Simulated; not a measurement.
Relaxing BaTl2

Computed with DFT PBE, scalar-relativistic, plane waves, PAW.

The start puts BaTl2 on the cuprite structure type (Pn-3m, No. 224), with Ba in place of O, Tl in place of Cu, at a guessed volume.

The final relaxation ran on this input, with the default PAW datasets:

```yaml
crystal:
  lattice:
    - [7.6349493615, 0.0, 0.0]
    - [0.0, 7.6349493615, 0.0]
    - [0.0, 0.0, 7.6349493615]
  atoms:
    - { symbol: Ba, position: [0.0, 0.0, 0.0] }
    - { symbol: Ba, position: [0.5, 0.5, 0.5] }
    - { symbol: Tl, position: [0.25, 0.25, 0.25] }
    - { symbol: Tl, position: [0.25, 0.75, 0.75] }
    - { symbol: Tl, position: [0.75, 0.75, 0.25] }
    - { symbol: Tl, position: [0.75, 0.25, 0.75] }
basis:
  ecutwfc: 420
kpoints:
  mp_grid: { grid: [6, 6, 6] }
hamiltonian:
  xc: pbe
scf:
  occupations: { method: gaussian, width: 0.1 }
output:
  forces: true
  stress: true
  eigenvalues: true
relax:
  adjacent_minimum: "off"
  f_tol: 0.01
  max_steps: 80
  cell: { stress_tol: 0.05 }
```

Launched as:

```bash
dft run input.yaml --threads 1 --pin off --max-ram 2560MiB --backend cpu --events-out ev --progress --plain --runs-dir out
```

It took 86 s on 1 thread of Intel(R) Xeon(R) 6975P-C (Granite Rapids) (shared host), peak memory 0.77 GiB.

End of the output:

```
SCF converged after 6 iterations
Free energy (F): -57671.223633 eV
Harris-Foulkes:  -57671.223633 eV  (|F-HF|=1.46e-11)
Internal energy: -57671.191128 eV  (E = F + TS)
E sigma→0 (E₀):  -57671.207380 eV
Entropy (-TS):   -0.032505 eV (-5.417 meV/atom)
Fermi energy:    2.561478 eV
--- Per-component energies (eV) ---
  E_band       = -633.074153
  E_kinetic    = 1660.237748
  E_local      = -7107.412914  (includes V_loc(G=0)·N_el)
  E_nonlocal   = 1382.948653
  E_hartree    = 2708.101963
  E_xc         = -1250.659338
  E_vxc        = -827.855159  (∫ρ·V_xc dr)
  E_paw        = -51104.875248  (= ΣΔE_a)
  E_vpaw       = -1157.196495  (= ΣTr[D̂ρ^β])
  E_aug_tail   = 0.000130  (compensation charges beyond the density's cutoff)
  E_ewald      = -3959.532121
  E_smearing   = -0.032505  (= −TS)
  E_closure    =  0.000000  (closes the sum)
  Σ components = -57671.223633   (vs F -57671.223633, Δ=0.00e0)
--- Forces (eV/Å), atoms counted from 1 ---
  atom   1  Ba     0.00000000     0.00000000     0.00000000
  atom   2  Ba     0.00000000     0.00000000     0.00000000
  atom   3  Tl     0.00000000     0.00000000     0.00000000
  atom   4  Tl     0.00000000     0.00000000     0.00000000
  atom   5  Tl     0.00000000     0.00000000     0.00000000
  atom   6  Tl     0.00000000     0.00000000     0.00000000
  max |Σ_I F_I| component: 1.16e-18 eV/Å
--- Stress (GPa, compression-positive) ---
        0.005739       0.000000       0.000000
        0.000000       0.005739       0.000000
        0.000000       0.000000       0.005739
  P = ⅓ Tr σ = 0.0057 GPa (0.057 kbar)
--- Relaxed structure (3 steps of the walk, 3 accepted, 1 SCFs on fresh bases) ---
  F+E_penalty+E_count = -57671.22363255 eV   max|allowed force component| = 9.637e-18 eV/Å   (the final SCF, on the basis selected at the relaxed cell)
  cell:  # Å, volume = 459.6503 Å³
    - [7.717486, 0.000000, 0.000000]
    - [0.000000, 7.717486, 0.0]
    - [0.000000, 0.0, 7.717486]
  atoms:
    - { symbol: Ba, position: [0.000000, 0.000000, 0.000000] }
    - { symbol: Ba, position: [0.5, 0.5, 0.5] }
    - { symbol: Tl, position: [0.25, 0.25, 0.25] }
    - { symbol: Tl, position: [0.25, 0.75, 0.75] }
    - { symbol: Tl, position: [0.75, 0.75, 0.25] }
    - { symbol: Tl, position: [0.75, 0.25, 0.75] }
```

Absolute energies hang on the potentials; compare differences alone.

The result has space group Pn-3m (No. 224). Ba is coordinated by 4 Tl at 3.34 Å; Tl is coordinated by 2 Ba at 3.34 Å.

Against the elements it lies at 0.75 eV/atom. The zero of energy is the elements' standard structures at the same level; no fitted shifts are applied.

For metals, differences of a few meV/atom aren't resolved. Spin–orbit coupling is left out.

Symmetry constrained the relaxation, so the result can be a saddle point.